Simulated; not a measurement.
input.yaml

```yaml
crystal:
  lattice:
    - [7.4087253455, 0.0, 0.0]
    - [-3.7043626728, 6.4161443589, 0.0]
    - [0.0, 0.0, 4.4126616991]
  atoms:
    - { symbol: K, position: [1.0, 1.0, 0.0] }
    - { symbol: K, position: [0.3333333333, 0.6666666667, 0.5] }
    - { symbol: K, position: [0.6666666667, 0.3333333333, 0.5] }
hamiltonian:
  xc: lda
  pseudopotentials:
    kind: paw
    paw:
      K: "pseudopotentials/K.paw"
basis:
  ecutwfc: 420
  fft_grid_basis: typed
kpoints:
  mp_grid: { grid: [6, 6, 8], shift: [0, 0, 0] }
magnetization:
  spin_polarized: false
scf:
  occupations: { method: fermi_dirac, width: 0.1 }
  lower_state_search: "off"
output:
  stress: true
  write_density: true
  write_potential: true
  elf: true
  volumetric_format: npy
```

and its output:

```
Warning: the record states the generating functional pbe (its physics header spells it `PBE`), which answers neither for hamiltonian.xc's functional nor for the lda family's — results may be inconsistent (PPs are generated against a specific XC)
Engine: dft, aarch64-unknown-linux-gnu
Pseudopotentials: kind: paw
Pseudopotential: K, paw, valence charge 9, recommended cutoff 420 eV (normal) 
Functional definition: SPW92
  exchange = slater_x
  correlation = pw_c
Crystal: 3 atoms, lattice volume = 209.758 Å³
Basis set: ecut = 420 eV, 4119 PW (Γ)
Bands: 18, of which v1, the nominal top of the filled ones, is band 14 counted from 1 (13 counted from 0)
Symmetry: 24 space group operations
Space group: P6/mmm (ITA 191), of the structure as read, at distance tolerance 5.9e-5 Å
k-points: 35 of 288
Non-local potential: K, projectors of the file, l = 0: 3, l = 1: 2, l = 2: 2
PAW form: soft (Blöchl's): semilocal exchange-correlation on the pseudo side does not see the compensation charge
PAW frozen core: K, regenerated for the run's functional, and the local potential with it (the file was generated under x = pbe(κ = 0.804, μ = 0.2195149727645171), c = pbe(β = 0.06672455060314922))
PAW one-centre angular grid: K, 110 points (default); XC on 64 Gauss nodes
Initial density: superposition of atomic densities (neutral atoms: chi_scale 0, normalization atom), corrected by the library's trained network
Initial wavefunctions: pseudopotential atomic-orbital guess
Functional: x = slater, c = lda
SCF iter   1: F=—  HF=-4488.744386 eV  |F-HF|=—  |Δ(HF+E_count)|=         —  Δρ=3.27e-3  dr2=7.31e-3  ethr=1.77e-3  ⟨swp⟩=6.4  Hψ=3385  notcnv=0
SCF iter   2: F=—  HF=-4488.743971 eV  |F-HF|=—  |Δ(HF+E_count)|=   4.14e-4  Δρ=1.79e-3  dr2=2.44e-3  ethr=2.71e-5  ⟨swp⟩=1.3  Hψ=920  notcnv=0
SCF iter   3: F=—  HF=-4488.743752 eV  |F-HF|=—  |Δ(HF+E_count)|=   2.19e-4  Δρ=1.48e-4  dr2=5.54e-5  ethr=9.02e-6  ⟨swp⟩=2.0  Hψ=734  notcnv=0
SCF iter   4: F=—  HF=-4488.743749 eV  |F-HF|=—  |Δ(HF+E_count)|=   3.71e-6  Δρ=4.18e-5  dr2=9.25e-6  ethr=2.05e-7  ⟨swp⟩=2.0  Hψ=717  notcnv=0
SCF iter   5: F=—  HF=-4488.743750 eV  |F-HF|=—  |Δ(HF+E_count)|=   1.28e-6  Δρ=1.54e-5  dr2=1.17e-6  ethr=3.43e-8  ⟨swp⟩=1.8  Hψ=683  notcnv=0
SCF iter   6: F=-4488.743750 eV  HF=-4488.743750 eV  |F-HF|=2.68e-8  |Δ(HF+E_count)|=   1.55e-7  Δρ=3.81e-6  dr2=4.81e-8  ethr=3.70e-10  ⟨swp⟩=7.8  Hψ=4203  notcnv=0
SCF 1 converged in 6 iterations: F = -4488.743750 eV  dr2 = 4.81e-8
SCF converged after 6 iterations
Free energy (F): -4488.743750 eV
Harris-Foulkes:  -4488.743750 eV  (|F-HF|=2.68e-8)
Internal energy: -4488.666152 eV  (E = F + TS)
E sigma→0 (E₀):  -4488.704951 eV
Entropy (-TS):   -0.077598 eV (-25.866 meV/atom)
Fermi energy:    1.776920 eV
--- Per-component energies (eV) ---
  E_band       = -425.056978
  E_kinetic    = 755.199627
  E_local      = -2238.366343  (includes V_loc(G=0)·N_el)
  E_nonlocal   = 47.213246
  E_hartree    = 793.338249
  E_xc         = -393.940054
  E_vxc        = -484.070018  (∫ρ·V_xc dr)
  E_paw        = -2228.160677  (= ΣΔE_a)
  E_vpaw       = -91.707274  (= ΣTr[D̂ρ^β])
  E_aug_tail   = -0.000009  (compensation charges beyond the density's cutoff)
  E_ewald      = -1224.722691
  E_core_change = 0.772500  (= ΣΔE_core)
  E_smearing   = -0.077598  (= −TS)
  E_closure    = 0.000000  (closes the sum)
  Σ components = -4488.743750   (vs F -4488.743750, Δ=0.00e0)
--- Stress (GPa, compression-positive) ---
       -0.294551      -0.000000      -0.000000
       -0.000000      -0.294551      -0.000000
       -0.000000      -0.000000      -0.275629
  P = ⅓ Tr σ = -0.2882 GPa (-2.882 kbar)
--- Band table (eV; the first three rows and the last of 35) ---
  k-point 0: bands = ["-30.1021", "-30.0947", "-30.0178", "-13.8112", "-13.8112", "-13.7553", "-13.7553", "-13.7474", "-13.7341", "-13.6866", "-13.6866", "-13.6653", "-0.4654", "2.9600", "2.9600", "2.9668", "2.9668", "3.2015"]
  k-point 1: bands = ["-30.1016", "-30.0943", "-30.0173", "-13.8100", "-13.8100", "-13.7577", "-13.7535", "-13.7535", "-13.7438", "-13.6864", "-13.6864", "-13.6757", "-0.3249", "3.0222", "3.0222", "3.0261", "3.0261", "3.3185"]
  k-point 2: bands = ["-30.1004", "-30.0932", "-30.0162", "-13.8072", "-13.8072", "-13.7824", "-13.7671", "-13.7490", "-13.7490", "-13.7005", "-13.6862", "-13.6862", "0.0857", "3.1936", "3.1936", "3.2034", "3.2034", "3.3309"]
  k-point 34: bands = ["-30.0952", "-30.0952", "-30.0146", "-13.8151", "-13.8098", "-13.8098", "-13.7729", "-13.7729", "-13.7350", "-13.7306", "-13.6847", "-13.6847", "2.4970", "2.6372", "2.6372", "2.6699", "2.6699", "2.7512"]
```

Launched by

```sh
dft run input.yaml --threads 2 --pin off --max-ram 5120MiB --backend cpu --events-out ev --progress --plain --runs-dir out
```

On 2 threads of Arm Neoverse V2 (shared host) this took about 4.1 s of wall time and 7.9 s of CPU time.
